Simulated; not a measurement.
Computed with an electronic-structure code, DFT PBE, scalar-relativistic, plane waves, PAW. All cells share a 420 eV cutoff and Γ-centred k meshes spaced at most about 0.3 Å⁻¹ (about 0.25 or finer for metals, 2π included). No spin polarisation.

Temperature and zero-point effects are left out.

Two relaxed structures of As3Se2:

A.

```yaml
crystal:
  lattice:
    - [3.66492, 0.00000, 0.00000]
    - [-1.83246, 3.17391, 0.00000]
    - [0.00000, 0.00000, 10.58618]
  atoms:
    - { symbol: As, position: [0.00000, 0.00000, 0.50000] }
    - { symbol: As, position: [0.66667, 0.33333, 0.93538] }
    - { symbol: As, position: [0.33333, 0.66667, 0.06462] }
    - { symbol: Se, position: [0.66667, 0.33333, 0.35010] }
    - { symbol: Se, position: [0.33333, 0.66667, 0.64990] }
```

B.

```yaml
crystal:
  lattice:
    - [1.86563, 1.07712, 9.47546]
    - [-1.86563, 1.07712, 9.47546]
    - [0.00000, -2.15425, 9.47546]
  atoms:
    - { symbol: As, position: [0.19030, 0.19030, 0.19030] }
    - { symbol: As, position: [0.80970, 0.80970, 0.80970] }
    - { symbol: As, position: [0.00000, 0.00000, 0.00000] }
    - { symbol: Se, position: [0.61042, 0.61042, 0.61042] }
    - { symbol: Se, position: [0.38958, 0.38958, 0.38958] }
```

Problem. Which form is favoured at zero pressure, and by what margin per atom?

Solution. B is lower, by 11 meV/atom. A has space group P-3m1 (No. 164), 24.6 Å³/atom and no gap on its mesh; B has space group R-3m (No. 166), 22.8 Å³/atom and no gap. Counting Se atoms around As (those within 1.25 times the shortest such distance or 1.15 times the sum of covalent radii; a plus sign parts nearer from farther groups; the shortest distance is added where it is long for a bond; a slash parts the counts of unlike sites), A has As 3+1 from 3.7 Å/6 and B has As 3 from 3.3 Å/6. A and B both hold As–As nets. The denser one is the lower, and pressure would at first widen the difference. In A, As on a site of symmetry -3m is surrounded by 6 Se at 2.64 Å; around As on a site of symmetry 3m lie 3 As at 2.52 Å; around Se lie 3 As at 2.64 Å. In B, around As on a site of symmetry 3m lie 3 As at 2.54 Å; around As on a site of symmetry -3m lie 6 Se at 2.68 Å; Se is surrounded by 3 As at 2.68 Å. Both come from invented guesses. The lowest form computed isn't among them: it has space group C2/m (No. 12), 37.0 Å³/atom and lies 30 meV/atom below the best shown.

For metals, differences of a few meV/atom aren't resolved. Weakly bound directions are ill-defined at this level, which has no dispersion term (P-3m1), and this can change margins and order among such cells. In P-3m1, R-3m an odd number of electrons in the primitive cell allows no gap without spin; a larger cell or a magnetic state could open one. Cells relaxed within their symmetry can be saddle points. Some structure types and database cells were kept out of the candidates from the start, so a known form may be missing.
